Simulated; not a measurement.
All numbers below come from DFT PBE, scalar-relativistic, plane waves, PAW. The screen uses 420 eV, coarse Γ-centred meshes (up to 0.6 Å⁻¹ on the start cell), Gaussian smearing of 0.2 eV, tolerances of 0.08 eV/Å and 0.8 GPa and 16 steps at most, with the symmetry of each start kept. No spin polarisation. Energies are free energies per atom, good to about 0.1 eV/atom between metallic cells, end volumes are rough, and groups of ends are read at 0.1 Å.

Two unrelaxed guesses for Sn₄P:

A.

```yaml
crystal:
  lattice:
    - [-2.88817, 2.88817, 4.22794]
    - [2.88817, -2.88817, 4.22794]
    - [2.88817, 2.88817, -4.22794]
  atoms:
    - { symbol: Sn, position: [0.82019, 0.82019, 0.64037] }
    - { symbol: Sn, position: [0.17981, 0.17981, 0.35963] }
    - { symbol: Sn, position: [0.82019, 0.17981, 0.00000] }
    - { symbol: Sn, position: [0.17981, 0.82019, 0.00000] }
    - { symbol: P, position: [0.50000, 0.50000, 0.00000] }
```

B.

```yaml
crystal:
  lattice:
    - [-2.89329, 2.89329, 3.77913]
    - [2.89329, -2.89329, 3.77913]
    - [2.89329, 2.89329, -3.77913]
  atoms:
    - { symbol: Sn, position: [0.27716, 0.27716, 0.55432] }
    - { symbol: Sn, position: [0.72284, 0.72284, 0.44568] }
    - { symbol: Sn, position: [0.27716, 0.72284, 0.00000] }
    - { symbol: Sn, position: [0.72284, 0.27716, 0.00000] }
    - { symbol: P, position: [0.00000, 0.00000, 0.00000] }
```

Task: Compare their energies before and after the relaxation.

Result: As given, B is lower by 2.77 eV/atom. Relaxed, both fall into the same structure. A goes from I4/mmm at 28.2 Å³/atom to I4/mmm at 28.5 Å³/atom and gains 3.84 eV/atom. B goes from I4/mmm at 25.3 Å³/atom to I4/mmm at 28.3 Å³/atom and gains 1.07 eV/atom. The closest pair in A goes from Sn–Sn at 2.08 Å to Sn–P at 2.71 Å. The closest pair in B goes from Sn–P at 2.27 Å to Sn–P at 2.71 Å. At the end, in A: around Sn lie 1 P at 2.71 Å and 4 Sn at 3.01–3.10 Å; P is surrounded by 4 Sn at 2.71 Å. The lowest end among all the guesses of this search lies 0.16 eV/atom under the better of the two.

Time and hardware: of two of the runs behind this (PBE cell relaxation; inputs of 5 atoms), the shorter took 34 s of wall time and the longer 43 s, on one thread of Intel Xeon at 2.7 GHz. Launch command: `dft run input.yaml --threads 1 --pin off --max-ram 2560MiB --backend cpu --events-out ev --progress --plain --runs-dir out`. The hosts were shared, and the program was a development build.
